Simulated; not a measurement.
An ordered 8-atom cell of In₄P₃N on the zincblende lattice, 8 atoms and 72 valence electrons in a cell of about 183 Å³, was run 6 times in a PAW code, each time on 4 threads of Arm Neoverse V1 (shared host).

```
                  run  k mesh  irreducible k  cutoff (eV)  plane waves  bands  SCF iterations  wall time  peak host memory (GiB)
      relaxation, PBE   6×6×2             20          420         3663     44              56       32 s                    0.55
   relaxation, r2SCAN   6×6×2             20          500         4681     44              29       34 s                    0.85
           bands, PBE   6×6×2             20          420         3581     42               7       15 s                    0.71
 single point, r2SCAN   6×6×2             20          500         4681     42               8       10 s                    0.81
  single point, HSE06   4×4×2             12          420         3581     42              22      110 s                     2.6
single point, PBE+SOC   6×6×2             20          420         3581     84              10       56 s                     1.7
```

The slowest run (single point, HSE06) took about 10 times as long as the quickest (single point, r2SCAN).

Only the levels marked +SOC include spin-orbit coupling.

Small gaps with spin-orbit coupling can be splittings of inverted bands, not the fundamental gap; semilocal functionals often invert bands that the real crystal keeps in order.
